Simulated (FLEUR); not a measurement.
# Magnetic state of 1 ML Co on Ta(110), 2 substrate layers from several starts

Aim: find out whether 1 ML Co on Ta(110), 2 substrate layers carries moments, and which collinear order costs least.

Main program and level: FLEUR MaX-R8.1; PBEsol; all-electron FLAPW film, Dirac cores, scalar-relativistic bands.

## Step 1: Starting point

The cell holds 3 atoms: 2 Ta and 1 Co. Its edges and angles: a = 2.860 Å, b = 2.860 Å, c = 18.446 Å, α = 90.0°, β = 90.0°, γ = 109.5°. Pseudomorphic film on a typed substrate lattice, hard-sphere layer spacings, unrelaxed. Vacuum lies along c.

## Step 2: Run 1 (ferro +)

The parallel start comes first: it shows whether parallel moments hold.

inpgen writes inp.xml from crystal.txt; cutoffs, mixing, functional, smearing and local orbitals are then set in the file. The k list default-1 (kpts.xml, not shown) is a Γ-centred 12×12×1 mesh; where the ranks do not divide the number of points, some are split in two of half the weight.

Contents of inp.xml:

```
<?xml version="1.0" encoding="UTF-8" standalone="no"?>
<fleurInput fleurInputVersion="0.39">
   <comment>
      Ta2Co
   </comment>
   <calculationSetup>
      <cutoffs Kmax="3.6" Gmax="10.8" GmaxXC="10.8" numbands="0"/>
      <scfLoop itmax="120" minDistance="0.00002" maxIterBroyd="15" imix="Anderson" alpha="0.03" precondParam="0.0" spinf="2.0" sdNocoIR="T"/>
      <coreElectrons ctail="T" frcor="F" kcrel="1" coretail_lmax="0"/>
      <xcFunctional name="PBEs" relativisticCorrections="F"/>
      <magnetism jspins="2"/>
      <soc l_soc="F" theta="0.0" phi="0.0" spav="F"/>
      <expertModes spex="0" secvar="F"/>
      <geometryOptimization l_f="F" forcealpha="1.0" forcemix="BFGS" epsdisp="0.00001" epsforce="0.00001"/>
      <ldaU l_linMix="F" mixParam="0.05" spinf="1.0"/>
   </calculationSetup>
   <cell>
      <bzIntegration valenceElectrons="71.0" mode="hist" fermiSmearingEnergy="0.00293995">
         <kPointListSelection listName="default-1"/>
         <xi:include xmlns:xi="http://www.w3.org/2001/XInclude" href="kpts.xml"> </xi:include>
      </bzIntegration>
      <xi:include xmlns:xi="http://www.w3.org/2001/XInclude" href="sym.xml"> </xi:include>
      <filmLattice scale="1.0" dVac="14.02" dTilda="16.52">
         <bravaisMatrixFilm>
            <row-1>    3.1204669550294879    -4.4130074989117691</row-1>
            <row-2>    3.1204669550294879     4.4130074989117691</row-2>
         </bravaisMatrixFilm>
         <vacuumEnergyParameters vacuum="1" spinUp="-.25" spinDown="-.25"/>
         <vacuumEnergyParameters vacuum="2" spinUp="-.25" spinDown="-.25"/>
      </filmLattice>
   </cell>
   <atomSpecies>
      <species name="Tantalum (Ta)" element="Ta" atomicNumber="73">
         <mtSphere radius="2.41" gridPoints="797" logIncrement="0.017"/>
         <atomicCutoffs lmax="10" lnonsphr="8"/>
         <electronConfig flipSpins="F">
            <coreConfig>(1s1/2) (2s1/2) (2p1/2) (2p3/2) (3s1/2) (3p1/2) (3p3/2) (4s1/2) (3d3/2) (3d5/2) (4p1/2) (4p3/2) (4d3/2) (4d5/2)</coreConfig>
            <valenceConfig>(5s1/2) (5p1/2) (5p3/2) (6s1/2) (4f5/2) (4f7/2) (5d3/2) (5d5/2)</valenceConfig>
            <stateOccupation state="(5d3/2)" spinUp="0.600000" spinDown="0.600000"/>
            <stateOccupation state="(5d5/2)" spinUp="0.900000" spinDown="0.900000"/>
         </electronConfig>
         <energyParameters s="6" p="6" d="5" f="5"/>
         <lo type="SCLO" l="0" n="5" eDeriv="0"/>
         <lo type="SCLO" l="1" n="5" eDeriv="0"/>
         <lo type="SCLO" l="3" n="4" eDeriv="0"/>
      </species>
      <species name="Cobalt (Co2.000" element="Co" atomicNumber="27">
         <mtSphere radius="2.41" gridPoints="797" logIncrement="0.015"/>
         <atomicCutoffs lmax="10" lnonsphr="8"/>
         <electronConfig flipSpins="F">
            <coreConfig>(1s1/2) (2s1/2) (2p1/2) (2p3/2)</coreConfig>
            <valenceConfig>(3s1/2) (3p1/2) (3p3/2) (4s1/2) (3d3/2) (3d5/2)</valenceConfig>
            <stateOccupation state="(3d3/2)" spinUp="1.5" spinDown="1.3"/>
            <stateOccupation state="(3d5/2)" spinUp="3.0" spinDown="1.2"/>
         </electronConfig>
         <energyParameters s="4" p="4" d="3" f="4"/>
         <lo type="SCLO" l="0" n="3" eDeriv="0"/>
         <lo type="SCLO" l="1" n="3" eDeriv="0"/>
      </species>
   </atomSpecies>
   <atomGroups>
      <atomGroup species="Tantalum (Ta)">
         <filmPos label="                   1">.0000000000 .0000000000 -4.2010423575</filmPos>
         <force calculate="T" relaxXYZ="TTT"/>
      </atomGroup>
      <atomGroup species="Tantalum (Ta)">
         <filmPos label="                   2">1.000/2.000 1.000/2.000 .2119728055</filmPos>
         <force calculate="T" relaxXYZ="TTT"/>
      </atomGroup>
      <atomGroup species="Cobalt (Co2.000">
         <filmPos label="                   3">.0000000000 .0000000000 4.2010423575</filmPos>
         <force calculate="T" relaxXYZ="TTT"/>
      </atomGroup>
   </atomGroups>
   <output dos="F" band="F" slice="F">
      <bandDOS minEnergy="-.5*Htr" maxEnergy="0.5*Htr" sigma="0.015" storeEVData="T"/>
      <plotting iplot="0" polar="F">
         <plot TwoD="T" vec1="  1.0  0.0  0.0" vec2="  0.0  1.0  0.0" vec3="  0.0  0.0  1.0" zero="  0.0  0.0 -0.5" file="plot"/>
      </plotting>
      <moessbauerParams electricFieldGradient="F" isomerShift="F" coreHyperfine="F" valenceHyperfine="F"/>
   </output>
</fleurInput>
```

Contents of crystal.txt:

```
Ta2Co
&input film=T cartesian=F /
1.65128000000  -2.33526300000  0.00000000000
1.65128000000  2.33526300000  0.00000000000
0.00000000000  0.00000000000  1.00000000000
1.8897261246
1.0 1.0 1.0

3
73 0.00000000000  0.00000000000  -4.20104235748
73 0.50000000000  0.50000000000  0.21197280552
27 0.00000000000  0.00000000000  4.20104235748 : 2.000

&kpt div1=12 div2=12 div3=1 gamma=T /
```

The run is started by

```bash
OMP_NUM_THREADS=1 inpgen -f crystal.txt > inpgen.log  # inp.xml is then edited as shown
OMP_NUM_THREADS=1 mpirun -n 4 fleur_MPI > fleur.log
```

The program printed:

```text
Welcome to FLEUR        (www.flapw.de)
      MaX-Release 8.1          (www.max-centre.eu)

 ========== k-point set info ==========
 Selected k-point list: default-1
 k-point list type: mesh
 0 x 0 x 0
 Number of k points: 44

 ------------Calculation Setup---------------------------
 Number of MPI-tasks      :            4
 Number of PE/node        :            4
 Number of OMP-threads    :            1
 k-points in parallel     :            4
 pe's per k-point         :            1
 No of k-point loops      :           11
 Eigenvalue solver        :       lapack
 Number of basis functions:          441
 Approximate size of matrices (H+S) per k-point:         0.006 GB
 --------------------------------------------------------
 [... lines of the core solver left out ...]
 Iteration:     1   Distance:      29.03241759 me/bohr^3
 [... lines of the core solver left out ...]
[... rest left out ...]

--- out.xml (last complete iteration) ---
<iteration numberForCurrentRun="   47" overallNumber="   47">
         [... left out ...]
         <bandgap value="0.0054364706" units="eV"/>
         <sumValenceSingleParticleEnergies value="-76.7085175785" units="Htr"/>
         <FermiEnergy value="-0.1530543049" units="Htr"/>
         <valenceDensity>
            <mtCharges spin="1">
               <mtCharge atomType="1" total="12.2516445" s="1.1529034" p="3.0113387" d="1.0887619" f="6.9969690"/>
               <mtCharge atomType="2" total="12.2300888" s="1.1490470" p="3.0345478" d="1.0438319" f="7.0001470"/>
               <mtCharge atomType="3" total="8.7753779" s="1.2191196" p="3.1097037" d="4.4402607" f="0.0048775"/>
            </mtCharges>
            <mtCharges spin="2">
               <mtCharge atomType="1" total="12.2365368" s="1.1538924" p="3.0121982" d="1.0719603" f="6.9968407"/>
               <mtCharge atomType="2" total="12.2752504" s="1.1507160" p="3.0457438" d="1.0756220" f="7.0008896"/>
               <mtCharge atomType="3" total="7.1663326" s="1.2088463" p="3.1320407" d="2.8183504" f="0.0056546"/>
            </mtCharges>
            <spinDependentCharge spin="1" total="36.2310087" interstitial="2.8273525" mtSpheres="33.2571112" vacuum1="0.0380801" vacuum2="0.1084648"/>
            <spinDependentCharge spin="2" total="34.7689915" interstitial="2.9401943" mtSpheres="31.6781198" vacuum1="0.0435329" vacuum2="0.1071444"/>
            <totalCharge value="71.0000001934"/>
         </valenceDensity>
         <allElectronCharges>
            <spinDependentCharge spin="1" total="87.2310119" interstitial="2.8273563" mtSpheres="84.2571106" vacuum1="0.0380801" vacuum2="0.1084648"/>
            <spinDependentCharge spin="2" total="85.7689882" interstitial="2.9401981" mtSpheres="82.6781127" vacuum1="0.0435329" vacuum2="0.1071444"/>
            <totalCharge value="173.0000001837"/>
         </allElectronCharges>
         <magneticMomentsInMTSpheres units="muBohr">
            <globalMagMoment atomType="1" vec="0.00000   0.00000   0.01511"/>
            <localMagMoment atomType="1" vec="0.00000   0.00000   0.01511"/>
            <globalMagMoment atomType="2" vec="0.00000   0.00000  -0.04516"/>
            <localMagMoment atomType="2" vec="0.00000   0.00000  -0.04516"/>
            <globalMagMoment atomType="3" vec="0.00000   0.00000   1.60905"/>
            <localMagMoment atomType="3" vec="0.00000   0.00000   1.60905"/>
         </magneticMomentsInMTSpheres>
         <moessbauerParams unitsHFF="kG" unitsIS="e/bohr^3" unitsEFG="Htr/bohr^2">
         </moessbauerParams>
         <totalEnergy value="   -32635.0937718356" units="Htr">
            <sumOfEigenvalues value="   -20004.1883344305">
               <coreElectrons value="-19927.4798168519"/>
               <valenceElectrons value="-76.7085175785"/>
            </sumOfEigenvalues>
            <densityCoulombPotentialIntegral value="-55589.7739193276"/>
            <densityEffectivePotentialIntegral value="-56490.4167459128"/>
            <chargeDenXCDenIntegral value="-684.1721907847"/>
            <FockExchangeEnergyValence value="0.0000000000"/>
            <FockExchangeEnergyCore value="0.0000000000"/>
            <atomTypeDependentContributions atomType="1">
               <electronNucleiInteractionDifferentMTs value="19457.7752644930"/>
               <MadelungTerm value="-27.8882572104"/>
            </atomTypeDependentContributions>
            <atomTypeDependentContributions atomType="2">
               <electronNucleiInteractionDifferentMTs value="19458.0650124474"/>
               <MadelungTerm value="-27.6248767025"/>
            </atomTypeDependentContributions>
            <atomTypeDependentContributions atomType="3">
               <electronNucleiInteractionDifferentMTs value="1666.6684711481"/>
               <MadelungTerm value="-4.2411508682"/>
            </atomTypeDependentContributions>
            <tkbTimesEntropy value="0.0034653913"/>
            <freeEnergy value="-32635.0972372269"/>
            <extrapolationTo0K value="-32635.0955045312"/>
         </totalEnergy>
         <densityConvergence units="me/bohr^3">
            <chargeDensity spin="1" distance="0.0000127468"/>
            <chargeDensity spin="2" distance="0.0000108237"/>
            <overallChargeDensity distance="0.0000157575"/>
            <spinDensity distance="0.0000176343"/>
         </densityConvergence>
      </iteration>
```

It took 4.9 min on 4 MPI ranks of Intel Xeon Platinum 8175M at 2.50GHz (Skylake/Cascade Lake), shared host; peak memory 0.51 GiB.

Spin moment in the muffin-tin sphere by atom:

```
atom  spin moment in the muffin-tin sphere (μB)
 Ta1                                       0.02
 Ta2                                      -0.05
 Co3                                       1.61
```

Numbers from this step:

* free energy: -888046.2361 eV
* program's band gap on this mesh (in a metal only a level spacing): 0.005436 eV
* magnetization: 1.462 μB
* final state: ferromagnetic

After 47 cycles the largest moment stands at 1.61 μB.

## Step 3: Start 2: antiferro q=(1/2,1/2,0) +-

Another pattern of signs weighs the neighbour shells otherwise.

This order needs a doubled cell of 6 atoms. The mesh is halved along the doubled vector, so that both cells sample the same points. The k list default-1 (kpts.xml, not shown) is a Γ-centred 6×12×1 mesh.

Changes to inp.xml since step 2:

```diff
@@ -17,3 +17,3 @@
    <cell>
-      <bzIntegration valenceElectrons="71.0" mode="hist" fermiSmearingEnergy="0.00293995">
+      <bzIntegration valenceElectrons="142.0" mode="hist" fermiSmearingEnergy="0.00293995">
          <kPointListSelection listName="default-1"/>
@@ -24,4 +24,4 @@
          <bravaisMatrixFilm>
-            <row-1>    3.1204669550294879    -4.4130074989117691</row-1>
-            <row-2>    3.1204669550294879     4.4130074989117691</row-2>
+            <row-1>    6.2409339100589758    -8.8260149978235383</row-1>
+            <row-2>    6.2409339100589758     0.0000000000000000</row-2>
          </bravaisMatrixFilm>
@@ -59,2 +59,15 @@
       </species>
+      <species name="Cobalt (Co-2.000" element="Co" atomicNumber="27">
+         <mtSphere radius="2.41" gridPoints="797" logIncrement="0.015"/>
+         <atomicCutoffs lmax="10" lnonsphr="8"/>
+         <electronConfig flipSpins="F">
+            <coreConfig>(1s1/2) (2s1/2) (2p1/2) (2p3/2)</coreConfig>
+            <valenceConfig>(3s1/2) (3p1/2) (3p3/2) (4s1/2) (3d3/2) (3d5/2)</valenceConfig>
+            <stateOccupation state="(3d3/2)" spinUp="1.3" spinDown="1.5"/>
+            <stateOccupation state="(3d5/2)" spinUp="1.2" spinDown="3.0"/>
+         </electronConfig>
+         <energyParameters s="4" p="4" d="3" f="4"/>
+         <lo type="SCLO" l="0" n="3" eDeriv="0"/>
+         <lo type="SCLO" l="1" n="3" eDeriv="0"/>
+      </species>
    </atomSpecies>
@@ -66,3 +79,11 @@
       <atomGroup species="Tantalum (Ta)">
-         <filmPos label="                   2">1.000/2.000 1.000/2.000 .2119728055</filmPos>
+         <filmPos label="                   2">1.000/2.000 .0000000000 -4.2010423575</filmPos>
+         <force calculate="T" relaxXYZ="TTT"/>
+      </atomGroup>
+      <atomGroup species="Tantalum (Ta)">
+         <filmPos label="                   3">.0000000000 1.000/2.000 .2119728055</filmPos>
+         <force calculate="T" relaxXYZ="TTT"/>
+      </atomGroup>
+      <atomGroup species="Tantalum (Ta)">
+         <filmPos label="                   4">1.000/2.000 1.000/2.000 .2119728055</filmPos>
          <force calculate="T" relaxXYZ="TTT"/>
@@ -70,3 +91,7 @@
       <atomGroup species="Cobalt (Co2.000">
-         <filmPos label="                   3">.0000000000 .0000000000 4.2010423575</filmPos>
+         <filmPos label="                   5">.0000000000 .0000000000 4.2010423575</filmPos>
+         <force calculate="T" relaxXYZ="TTT"/>
+      </atomGroup>
+      <atomGroup species="Cobalt (Co-2.000">
+         <filmPos label="                   6">1.000/2.000 .0000000000 4.2010423575</filmPos>
          <force calculate="T" relaxXYZ="TTT"/>
```

Contents of crystal.txt:

```
Ta2Co
&input film=T cartesian=F /
3.30256000000  -4.67052600000  0.00000000000
3.30256000000  0.00000000000  0.00000000000
0.00000000000  0.00000000000  1.00000000000
1.8897261246
1.0 1.0 1.0

6
73 0.00000000000  0.00000000000  -4.20104235748
73 0.50000000000  0.00000000000  -4.20104235748
73 0.00000000000  0.50000000000  0.21197280552
73 0.50000000000  0.50000000000  0.21197280552
27 0.00000000000  0.00000000000  4.20104235748 : 2.000
27 0.50000000000  0.00000000000  4.20104235748 : -2.000

&kpt div1=6 div2=12 div3=1 gamma=T /
```

The program printed:

```text
[banner, memory and clock lines left out]
Welcome to FLEUR        (www.flapw.de)
      MaX-Release 8.1          (www.max-centre.eu)

 ========== k-point set info ==========
 Selected k-point list: default-1
 k-point list type: mesh
 0 x 0 x 0
 Number of k points: 40

 ------------Calculation Setup---------------------------
 Number of PE/node        :            4
 Number of OMP-threads    :            1
 k-points in parallel     :            4
 pe's per k-point         :            1
 No of k-point loops      :           10
 Eigenvalue solver        :       lapack
 Number of basis functions:          872
 Approximate size of matrices (H+S) per k-point:         0.023 GB
 [... lines of the core solver left out ...]
[... rest left out ...]

--- out.xml (last complete iteration) ---
<iteration numberForCurrentRun="   57" overallNumber="   57">
         [... left out ...]
         <bandgap value="0.0011505182" units="eV"/>
         <sumValenceSingleParticleEnergies value="-153.3019713739" units="Htr"/>
         <FermiEnergy value="-0.1540432982" units="Htr"/>
         <valenceDensity>
            <mtCharges spin="1">
               <mtCharge atomType="1" total="12.2332899" s="1.1530107" p="3.0111780" d="1.0706891" f="6.9967731"/>
               <mtCharge atomType="2" total="12.2565144" s="1.1543138" p="3.0117455" d="1.0918501" f="6.9969327"/>
               <mtCharge atomType="3" total="12.1998263" s="1.1476519" p="3.0404072" d="1.0086822" f="7.0006259"/>
               <mtCharge atomType="4" total="12.2978320" s="1.1518347" p="3.0435607" d="1.0994745" f="7.0006397"/>
               <mtCharge atomType="5" total="8.7190651" s="1.2250977" p="3.1248229" d="4.3628686" f="0.0049459"/>
               <mtCharge atomType="6" total="7.2304955" s="1.2006876" p="3.1147964" d="2.9079406" f="0.0055604"/>
            </mtCharges>
            <mtCharges spin="2">
               <mtCharge atomType="1" total="12.2565146" s="1.1543138" p="3.0117455" d="1.0918503" f="6.9969327"/>
               <mtCharge atomType="2" total="12.2332897" s="1.1530107" p="3.0111780" d="1.0706889" f="6.9967731"/>
               <mtCharge atomType="3" total="12.2978322" s="1.1518347" p="3.0435608" d="1.0994747" f="7.0006397"/>
               <mtCharge atomType="4" total="12.1998262" s="1.1476519" p="3.0404072" d="1.0086820" f="7.0006259"/>
               <mtCharge atomType="5" total="7.2304955" s="1.2006876" p="3.1147964" d="2.9079406" f="0.0055604"/>
               <mtCharge atomType="6" total="8.7190651" s="1.2250977" p="3.1248228" d="4.3628686" f="0.0049459"/>
            </mtCharges>
            <spinDependentCharge spin="1" total="71.0000002" interstitial="5.7659119" mtSpheres="64.9370232" vacuum1="0.0812055" vacuum2="0.2158595"/>
            <spinDependentCharge spin="2" total="71.0000002" interstitial="5.7659119" mtSpheres="64.9370233" vacuum1="0.0812055" vacuum2="0.2158595"/>
            <totalCharge value="142.0000003874"/>
         </valenceDensity>
         [... left out ...]
         <magneticMomentsInMTSpheres units="muBohr">
            <globalMagMoment atomType="1" vec="0.00000   0.00000  -0.02322"/>
            <localMagMoment atomType="1" vec="0.00000   0.00000  -0.02322"/>
            <globalMagMoment atomType="2" vec="0.00000   0.00000   0.02322"/>
            <localMagMoment atomType="2" vec="0.00000   0.00000   0.02322"/>
            <globalMagMoment atomType="3" vec="0.00000   0.00000  -0.09801"/>
            <localMagMoment atomType="3" vec="0.00000   0.00000  -0.09801"/>
            <globalMagMoment atomType="4" vec="0.00000   0.00000   0.09801"/>
            <localMagMoment atomType="4" vec="0.00000   0.00000   0.09801"/>
            <globalMagMoment atomType="5" vec="0.00000   0.00000   1.48858"/>
            <localMagMoment atomType="5" vec="0.00000   0.00000   1.48858"/>
            <globalMagMoment atomType="6" vec="0.00000   0.00000  -1.48858"/>
            <localMagMoment atomType="6" vec="0.00000   0.00000  -1.48858"/>
         </magneticMomentsInMTSpheres>
         [... left out ...]
         <totalEnergy value="   -65270.1796304113" units="Htr">
            <sumOfEigenvalues value="   -40008.2468690205">
               <coreElectrons value="-39854.9448976466"/>
               <valenceElectrons value="-153.3019713739"/>
            </sumOfEigenvalues>
            <densityCoulombPotentialIntegral value="-111179.4335556363"/>
            <densityEffectivePotentialIntegral value="-112980.7133358151"/>
            <chargeDenXCDenIntegral value="-1368.3401778941"/>
            <FockExchangeEnergyValence value="0.0000000000"/>
            <FockExchangeEnergyCore value="0.0000000000"/>
         [... left out ...]
            <tkbTimesEntropy value="0.0083450260"/>
            <freeEnergy value="-65270.1879754373"/>
            <extrapolationTo0K value="-65270.1838029243"/>
         </totalEnergy>
         <densityConvergence units="me/bohr^3">
            <chargeDensity spin="1" distance="0.0000115095"/>
            <chargeDensity spin="2" distance="0.0000113385"/>
            <overallChargeDensity distance="0.0000171475"/>
            <spinDensity distance="0.0000151004"/>
         </densityConvergence>
      </iteration>
```

It took 23 min on 4 MPI ranks; peak memory 1.2 GiB.

Spin moment in the muffin-tin sphere by atom:

```
atom  spin moment in the muffin-tin sphere (μB)
 Ta1                                      -0.02
 Ta2                                       0.02
 Ta3                                      -0.10
 Ta4                                       0.10
 Co5                                       1.49
 Co6                                      -1.49
```

Read from the output:

```
free energy                                                       : -1776092.2953 eV
program's band gap on this mesh (in a metal only a level spacing) : 0.001151 eV
magnetization                                                     : 0 μB
final state                                                       : antiferromagnetic
```

It lies 88.4 meV a seeded atom over the first start, and its largest moment is 1.49 μB against 1.61 μB.

(Part 1 of 3 ends here.)

[Logs and program files are shortened in this print: banners, set-up blocks, solver, clock and traceback lines can be left out without a mark of their own.]

[Logs are printed without paths, hosts, clocks, repeated set-up lines and the standing remarks that a program may print on its own settings, such as how far it seeks lower states.]

[Hosts, paths, dates, database ids (printed as entryN), source tags and the programs' standing remarks are cut or masked in the printed files.]

[Where a cell is said to come from a database of computed structures, the database is the Materials Project.]
